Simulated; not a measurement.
## Ta5AlN6: competing structures

All numbers below come from DFT PBE, scalar-relativistic, plane waves, PAW. Settings: cutoff 420 eV, Γ-centred meshes spaced at most about 0.3 Å⁻¹, and about 0.25 Å⁻¹ or finer for metals (2π included), Gaussian smearing. No spin polarisation.

Energies over the elements count from the elements' standard structures at the same level (N₂ as a molecule), with no fitted energy shifts.

All energies are static (0 K, no zero-point motion). Larger cells and other orderings weren't all tried, so the list isn't exhaustive. For metals, differences of a few meV/atom aren't resolved. These runs have no spin–orbit coupling, which can matter for Ta.

Invented guesses were relaxed alike, and ends that match in structure were merged. ΔE counts from the first row. Coordination counts N atoms around Al and Ta (those within 1.25 times the shortest such distance or 1.15 times the sum of covalent radii, 1.27 where that leaves under three; a plus sign parts nearer from farther groups; the shortest distance is added where it exceeds 1.18 times the sum of covalent radii). The ends were matched against large subsets of the Crystallography Open Database and the Materials Project, so a missing match doesn't prove that a structure is unreported.

```csv
#,reached from,type and space group,atoms,Å³/atom,coordination,ΔE (meV/atom),gap on mesh (eV),in databases
1,Ta and Al ordered on rock salt sites,Pmmm (No. 47),12,10.5,"Ta 6, Al 6",0,0.00,no match
2,Ta and Al ordered on rock salt sites,P4/mmm (No. 123),12,10.5,"Ta 6, Al 2+4",2,0.00,no match
3,Ta/Al ordered on a cell of TaN,P6/mmm (No. 191),12,11.8,"Ta 6, Al 6 from 2.7 Å",206,0.00,no match
```

The first two are tied within the noise. The first: Space group Pmmm (No. 47), orthorhombic, a = 2.991 Å, b = 4.350 Å, c = 9.652 Å. Ta on a site of symmetry mmm has 6 N at 2.15–2.17 Å and 12 Ta at 2.99–3.16 Å; Ta on a site of symmetry mm2 has 6 N at 2.20–2.25 Å, 7 Ta at 2.99–3.15 Å and 4 Al at 3.13 Å; around Ta on a second site of symmetry mm2 lie 6 N at 2.18–2.30 Å, 10 Ta at 2.99–3.16 Å and 1 Al at 3.09 Å; around Al lie 4 N at 2.01 Å, 2 N at 2.17 Å, 2 Al at 2.99 Å and 10 Ta at 3.09–3.13 Å; N on a site of symmetry mm2 has 2 Al at 2.01 Å and 4 Ta at 2.20–2.30 Å; 3 more sites not described. Its energy over the elements is −0.87 eV/atom. A negative formation energy is needed for stability but isn't enough: competing phases decide. An observed structure of this formula, if there is one, may be missing.

Space group Pmmm (No. 47). a = 2.991 Å, b = 4.350 Å, c = 9.652 Å, α = 90.00°, β = 90.00°, γ = 90.00°
```
atom  site  symmetry       x       y       z
  Ta    1a       mmm  0.0000  0.0000  0.0000
  Ta    2q       mm2  0.0000  0.0000  0.3265
  Ta    2t       mm2  0.5000  0.5000  0.8202
  Al    1h       mmm  0.5000  0.5000  0.5000
   N    2r       mm2  0.0000  0.5000  0.3608
   N    2s       mm2  0.5000  0.0000  0.8400
   N    1e       mmm  0.0000  0.5000  0.0000
   N    1d       mmm  0.5000  0.0000  0.5000
```

The second: Space group P4/mmm (No. 123), tetragonal, a = 3.089 Å, c = 13.220 Å. Around Ta on a site of symmetry 4mm lie 6 N at 2.20–2.25 Å, 8 Ta at 2.96–3.09 Å and 4 Al at 3.14 Å; around Ta on a second site of symmetry 4mm lie 6 N at 2.19–2.36 Å and 12 Ta at 2.96–3.21 Å; around Al lie 2 N at 1.96 Å, 4 N at 2.18 Å, 4 Al at 3.09 Å and 8 Ta at 3.14 Å; N on a site of symmetry 4mm is surrounded by 6 Ta at 2.14–2.22 Å; 4 more sites not described. Counting N atoms around Al and Ta, the first has Ta 6, Al 6 and the second has Ta 6, Al 2+4. Cells relaxed within their symmetry can be saddle points.
